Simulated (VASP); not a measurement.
A run of VASP 6.6.1 is set up as follows.

File INCAR:

```
SYSTEM = Hf
  PREC = Accurate
  ENCUT = 520
  EDIFF = 1E-7
  ISMEAR = -1
  SIGMA = 0.15
  LREAL = .FALSE.
  LASPH = .TRUE.
  NELM = 80
  ALGO = Normal
  ISIF = 2
  LWAVE = .FALSE.
  LCHARG = .FALSE.
  GGA = PE
  NBANDS = 11
```

The input KPOINTS:

```
regular mesh
0
G
  13 13 13
  0 0 0
```

POSCAR

```
Hf
1.0
    0.0000000000      2.2424017020      2.2424017020
    2.2424017020      0.0000000000      2.2424017020
    2.2424017020      2.2424017020      0.0000000000
Hf
1
Direct
    0.0000000000      0.0000000000      0.0000000000
```

Potentials or basis: VASP PAW PBE potentials, release 64 (Hf_pv).

Command:

```console
$ cat potpaw_PBE.64/Hf_pv/POTCAR > POTCAR
$ mpirun -np 1 vasp_std > vasp.out
```

Task: Estimate the pressure.

Result: 0.0 GPa.

Task: Predict the band gap on the k mesh.

Result: None (metal or under the smearing width).

Spin-orbit coupling is left out, which matters for the levels of Hf.

Time and hardware: the PBE single point behind this needed 5.6 s on one MPI rank of Intel Xeon 6975P-C (Granite Rapids). The host was shared, so the time is rough.
